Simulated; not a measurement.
BaF2 built on the fluorite prototype, relaxed with r2SCAN. It is cubic, Fm-3m (No. 225); conventional cell a = 6.194 Å, 19.81 Å³ an atom. Ba is surrounded by 8 F at 2.68 Å; F is surrounded by 4 Ba at 2.68 Å.

```cif
data_structure
_symmetry_space_group_name_H-M 'Fm-3m'
_symmetry_Int_Tables_number 225
_cell_length_a 6.1943
_cell_length_b 6.1943
_cell_length_c 6.1943
_cell_angle_alpha 90.000
_cell_angle_beta 90.000
_cell_angle_gamma 90.000
_cell_volume 237.67
loop_
_atom_site_label
_atom_site_type_symbol
_atom_site_symmetry_multiplicity
_atom_site_Wyckoff_symbol
_atom_site_fract_x
_atom_site_fract_y
_atom_site_fract_z
_atom_site_occupancy
Ba1 Ba 4 a 0.00000 0.00000 0.00000 1
F1 F 8 c 0.25000 0.75000 0.75000 1
```

4 runs of the program on this cell differ in the functional (and in the settings that go with it). Levels are in eV from each run's valence top; v1 is the last filled band, c1 the first empty one.

Run A, mean stress +1.4 GPa (compression positive):
```tsv
point	v5	v3	v1	c1	c2	c3
Γ	-1.49	-0.10	-0.10	6.84	9.28	9.28
X	-0.36	-0.33	-0.17	7.32	9.09	10.77
U	-0.53	-0.35	-0.17	7.57	9.46	9.98
L	-1.08	-0.37	-0.18	9.19	9.27	9.27
W	-0.60	-0.35	-0.22	7.58	9.86	9.96
```

Run B, mean stress 0.0 GPa (compression positive):
```tsv
point	v5	v3	v1	c1	c2	c3
Γ	-1.47	-0.10	-0.10	7.41	9.99	9.99
X	-0.36	-0.32	-0.17	7.75	9.92	11.48
U	-0.53	-0.34	-0.17	8.02	10.28	10.66
L	-1.07	-0.36	-0.18	9.92	9.93	9.93
W	-0.58	-0.35	-0.23	8.02	10.53	10.80
```

Run C, mean stress +0.3 GPa (compression positive):
```tsv
point	v5	v3	v1	c1	c2	c3
Γ	-1.58	-0.11	-0.11	9.53	12.17	12.17
X	-0.40	-0.30	-0.21	10.01	12.00	13.76
U	-0.59	-0.33	-0.20	10.29	12.37	12.92
L	-1.15	-0.37	-0.17	12.09	12.15	12.15
W	-0.56	-0.36	-0.26	10.30	12.79	12.89
```

Run D, mean stress +0.4 GPa (compression positive):
```tsv
point	v5	v3	v1	c1	c2	c3
Γ	-1.56	-0.11	-0.11	8.77	11.38	11.38
X	-0.40	-0.30	-0.21	9.23	11.22	12.96
U	-0.58	-0.33	-0.19	9.51	11.58	12.12
L	-1.14	-0.37	-0.17	11.31	11.35	11.35
W	-0.55	-0.36	-0.26	9.51	11.99	12.11
```

Q: Match the runs to PBE, r2SCAN, HSE06, PBE0.

A: A is PBE, B is r2SCAN, C is PBE0, D is HSE06. In order of the gap: PBE 6.84, r2SCAN 7.41, HSE06 8.77, PBE0 9.53 eV.

No spin polarisation and no zero-point or thermal motion.

The runs are scalar-relativistic, without spin-orbit coupling.

The stress of a hybrid is loosely converged in these runs.

The meshes of the hybrids are coarse, so their gaps aren't converged to the digits shown.

Wall time of the runs with 3 atoms in the input: PBE relaxation, 0.88 s; PBE band structure, 1.1 s; r2SCAN single point, 1.7 s; r2SCAN relaxation, 4.6 s; HSE06 single point, 47 s; PBE0 single point, 59 s. They ran on 2 threads (processor not recorded). The times give a sense of scale, and aren't a controlled comparison. The program was a development build.
